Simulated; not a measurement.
Cu Kα1 powder pattern (kinematic, no thermal factors).
```json
{"2θ (°)": "14.82", "relative intensity": "2"}
{"2θ (°)": "21.02", "relative intensity": "2"}
{"2θ (°)": "25.82", "relative intensity": "4"}
{"2θ (°)": "29.90", "relative intensity": "100"}
{"2θ (°)": "42.80", "relative intensity": "74"}
{"2θ (°)": "50.66", "relative intensity": "2"}
{"2θ (°)": "53.08", "relative intensity": "26"}
{"2θ (°)": "62.12", "relative intensity": "12"}
{"2θ (°)": "70.46", "relative intensity": "33"}
{"2θ (°)": "78.39", "relative intensity": "24"}
```

The pattern is computed from a structure relaxed with DFT PBE, scalar-relativistic, plane waves, PAW. No spin polarisation. Its elements are Ge, Se, Sn.

Task: Give the structure.

Result: Sn$_{3}$GeSe$_{4}$.
Space group Pm-3m (No. 221). a = 5.972 Å, b = 5.972 Å, c = 5.972 Å, α = 90.00°, β = 90.00°, γ = 90.00°
```csv
atom,site,symmetry,x,y,z
Sn,3d,4/mm.m,0.5000,0.0000,0.0000
Ge,1b,m-3m,0.5000,0.5000,0.5000
Se,3c,4/mm.m,0.0000,0.5000,0.5000
Se,1a,m-3m,0.0000,0.0000,0.0000
```

A pattern alone doesn't exclude other cells with like lines; this is the one computed.

It was reached by relaxing an invented guess, and it needn't be the stable form of this composition.

Wall-clock times with 8 atoms in the input, where recorded: PBE cell relaxation, 42 s; PBE single point, 2 min. They ran on one thread of Arm Neoverse V2. The times give a sense of scale, and aren't a controlled comparison. The hosts were shared, and the program was a development build.
